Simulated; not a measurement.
An input:

```yaml
crystal:
  lattice:
    - [2.7327308708, 0.0, 0.0]
    - [0.0, 2.7327308708, 0.0]
    - [0.0, 0.0, 2.7327308708]
  atoms:
    - { symbol: Nb, position: [0.0, 0.0, 0.0] }
hamiltonian:
  xc: revpbe
  pseudopotentials:
    kind: paw
    paw:
      Nb: "pseudopotentials/Nb.paw"
basis:
  ecutwfc: 420
  fft_grid_basis: typed
kpoints:
  mp_grid: { grid: [13, 13, 13], shift: [0, 0, 0] }
magnetization:
  spin_polarized: false
scf:
  occupations: { method: fermi_dirac, width: 0.1 }
  lower_state_search: "off"
output:
  stress: true
```

and its output:

```
Engine: dft, aarch64-unknown-linux-gnu
Pseudopotentials: kind: paw
Pseudopotential: Nb, paw, valence charge 13, recommended cutoff 420 eV (normal) 
Functional definition: revPBE
  parameter kappa = 1.245
  parameter beta = 0.06672455060314922
  exchange = pbe_x(kappa = kappa, mu = beta*pi^2/3)
  correlation = pbe_c(beta = beta)
Crystal: 1 atoms, lattice volume = 20.408 Å³
Basis set: ecut = 420 eV, 389 PW (Γ)
Bands: 11, of which v1, the nominal top of the filled ones, is band 7 counted from 1 (6 counted from 0)
Symmetry: 48 space group operations
Space group: Pm-3m (ITA 221), of the structure as read, at distance tolerance 2.7e-5 Å
k-points: 84 of 2197
Non-local potential: Nb, projectors of the file, l = 0: 3, l = 1: 2, l = 2: 2, l = 3: 1
PAW form: soft (Blöchl's): semilocal exchange-correlation on the pseudo side does not see the compensation charge
PAW frozen core: Nb, regenerated for the run's functional, and the local potential with it (the file was generated under x = pbe(κ = 0.804, μ = 0.2195149727645171), c = pbe(β = 0.06672455060314922))
PAW one-centre angular grid: Nb, 590 points (default); XC on 64 Gauss nodes
Initial density: superposition of atomic densities (neutral atoms: chi_scale 0, normalization atom), corrected by the library's trained network
Initial wavefunctions: pseudopotential atomic-orbital guess
Functional: x = revpbe(κ = 1.245, μ = 0.2195149727645171), c = pbe(β = 0.06672455060314922)
SCF iter   1: F=—  HF=-4556.241387 eV  |F-HF|=—  |Δ(HF+E_count)|=         —  Δρ=2.76e-3  dr2=4.24e-4  ethr=1.77e-3  ⟨swp⟩=5.0  Hψ=5426  notcnv=0
SCF iter   2: F=—  HF=-4556.241717 eV  |F-HF|=—  |Δ(HF+E_count)|=   3.30e-4  Δρ=1.67e-3  dr2=1.76e-4  ethr=3.26e-6  ⟨swp⟩=2.4  Hψ=2012  notcnv=0
SCF iter   3: F=—  HF=-4556.241917 eV  |F-HF|=—  |Δ(HF+E_count)|=   2.00e-4  Δρ=2.24e-4  dr2=5.61e-6  ethr=1.36e-6  ⟨swp⟩=2.1  Hψ=1167  notcnv=0
SCF iter   4: F=—  HF=-4556.241916 eV  |F-HF|=—  |Δ(HF+E_count)|=   9.05e-7  Δρ=6.10e-5  dr2=3.12e-7  ethr=4.32e-8  ⟨swp⟩=2.0  Hψ=1468  notcnv=0
iter 5 did not close the SCF: its close was put off for the readings that it lacked (scf_convergence_deferred on its scf_iter line)
SCF iter   5: F=-4556.241916 eV  HF=-4556.241916 eV  |F-HF|=6.59e-9  |Δ(HF+E_count)|=   9.61e-8  Δρ=2.10e-5  dr2=4.09e-8  ethr=2.40e-9  ⟨swp⟩=2.2  Hψ=1232  notcnv=0
SCF iter   6: F=-4556.241916 eV  HF=-4556.241916 eV  |F-HF|=6.18e-11  |Δ(HF+E_count)|=   1.49e-8  Δρ=1.15e-6  dr2=1.23e-10  ethr=3.15e-10  ⟨swp⟩=1.8  Hψ=2908  notcnv=0
SCF 1 converged in 6 iterations: F = -4556.241916 eV  dr2 = 1.23e-10
SCF converged after 6 iterations
Free energy (F): -4556.241916 eV
Harris-Foulkes:  -4556.241916 eV  (|F-HF|=6.18e-11)
Internal energy: -4556.208796 eV  (E = F + TS)
E sigma→0 (E₀):  -4556.225356 eV
Entropy (-TS):   -0.033120 eV (-33.120 meV/atom)
Fermi energy:    15.520799 eV
--- Per-component energies (eV) ---
  E_band       = -99.543360
  E_kinetic    = 394.277149
  E_local      = -813.831387  (includes V_loc(G=0)·N_el)
  E_nonlocal   = 120.897007
  E_hartree    = 259.363783
  E_xc         = -174.949691
  E_vxc        = -211.931627  (∫ρ·V_xc dr)
  E_paw        = -3078.574621  (= ΣΔE_a)
  E_vpaw       = -107.682232  (= ΣTr[D̂ρ^β])
  E_aug_tail   = 0.000008  (compensation charges beyond the density's cutoff)
  E_ewald      = -1263.329153
  E_core_change = -0.061892  (= ΣΔE_core)
  E_smearing   = -0.033120  (= −TS)
  E_closure    = 0.000000  (closes the sum)
  Σ components = -4556.241916   (vs F -4556.241916, Δ=0.00e0)
--- Stress (GPa, compression-positive) ---
       -0.379040      -0.000000       0.000000
        0.000000      -0.379040       0.000000
        0.000000       0.000000      -0.379040
  P = ⅓ Tr σ = -0.3790 GPa (-3.790 kbar)
```

Cost: the revPBE equation of state behind this took 1.1 s of wall time on 2 threads (processor not recorded). The program was a development build.
